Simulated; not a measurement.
Molecular dynamics on a 1×1×1 supercell (4 atoms) of InGaP₂ (ordering on zincblende), relaxed with r2SCAN. Forces come from PBEsol in a PAW code: a Nosé-Hoover thermostat at fixed volume, 100 K, steps of 1.5 fs. Spin polarisation is off, nuclei are classical, and the run is far too short for thermal averages. The structure comes from a prototype and may be hypothetical.

```yaml
crystal:
  lattice:
    - [2.0074136418, 1.1589808065, 6.5849268861]
    - [-2.0074136418, 1.1589808065, 6.5849268861]
    - [0.0, -2.317961613, 6.5849268861]
  atoms:
    - { symbol: Ga, position: [0.9997784782, -0.0002215218, -0.0002215218] }
    - { symbol: In, position: [0.499419487, 0.499419487, 0.499419487] }
    - { symbol: P, position: [0.3701244854, 0.3701244854, 0.3701244854] }
    - { symbol: P, position: [0.8806775494, 0.8806775494, 0.8806775494] }
kpoints:
  mp_grid: { grid: [4, 4, 4] }
hamiltonian:
  xc: pbesol
scf:
  occupations: { method: fermi_dirac, width: 0.02 }
md:
  ensemble: nvt_nose_hoover
  temperature: 100
  timestep: 1.5
  n_steps: 30
  initial_velocities: maxwell_boltzmann
  seed: 8084
```

Command: `dft run input.yaml --threads 4 --pin off --max-ram 3686MiB --backend cpu --events-out ev --progress --plain --runs-dir out`. Wall time 24 s on 4 threads of Arm Neoverse V2 (shared host), load about 0.4 per core; peak host memory 0.43 GiB.

```
step  t (fs)  T (K)  free energy F from step 0 (meV/atom)  kinetic energy (meV/atom)  largest force (eV/Å)
   0       0    100                                   0.0                        9.7                  0.02
   1     1.5     99                                   0.1                        9.6                  0.05
   2       3     98                                   0.2                        9.5                  0.11
   3     4.5     95                                   0.5                        9.2                  0.17
   4       6     91                                   0.9                        8.8                  0.23
   5     7.5     85                                   1.4                        8.3                  0.28
   6       9     79                                   2.0                        7.7                  0.34
   7    10.5     73                                   2.6                        7.1                  0.39
   8      12     66                                   3.3                        6.4                  0.44
   9    13.5     59                                   4.0                        5.7                  0.48
  10      15     52                                   4.7                        5.0                  0.52
  11    16.5     45                                   5.4                        4.3                  0.56
  12      18     38                                   6.0                        3.7                  0.59
  13    19.5     33                                   6.5                        3.2                  0.61
  14      21     29                                   7.0                        2.8                  0.63
  15    22.5     25                                   7.3                        2.5                  0.64
  16      24     23                                   7.5                        2.3                  0.65
  17    25.5     23                                   7.6                        2.2                  0.65
  18      27     23                                   7.5                        2.3                  0.64
  19    28.5     25                                   7.3                        2.4                  0.63
  20      30     28                                   7.0                        2.8                  0.61
  21    31.5     33                                   6.6                        3.2                  0.58
  22      33     38                                   6.1                        3.7                  0.55
  23    34.5     44                                   5.6                        4.3                  0.51
  24      36     50                                   5.0                        4.9                  0.47
  25    37.5     57                                   4.3                        5.6                  0.43
  26      39     64                                   3.7                        6.2                  0.38
  27    40.5     71                                   3.1                        6.9                  0.32
  28      42     77                                   2.5                        7.4                  0.28
  29    43.5     82                                   2.0                        8.0                  0.24
  30      45     87                                   1.6                        8.4                  0.21
```

The temperature starts at 100 K, is lowest at step 17 (23 K, 25.5 fs) and ends at 87 K. The atoms start on their lattice sites with kinetic energy alone, so much of it first passes into potential energy. By the last step the atoms have moved 0.04 Å in the root mean square, the drift of the whole cell taken out, 0.04 Å at most.

Positions (Å) and forces (eV/Å) at step 30:
```
Ga   1.974   1.132   6.597    -0.062   0.122  -0.165
In   0.026   0.020   9.856    -0.043  -0.175   0.108
P   -0.043  -0.012   7.309     0.115  -0.106   0.040
P    0.021   0.000  17.401    -0.010   0.159   0.016
```
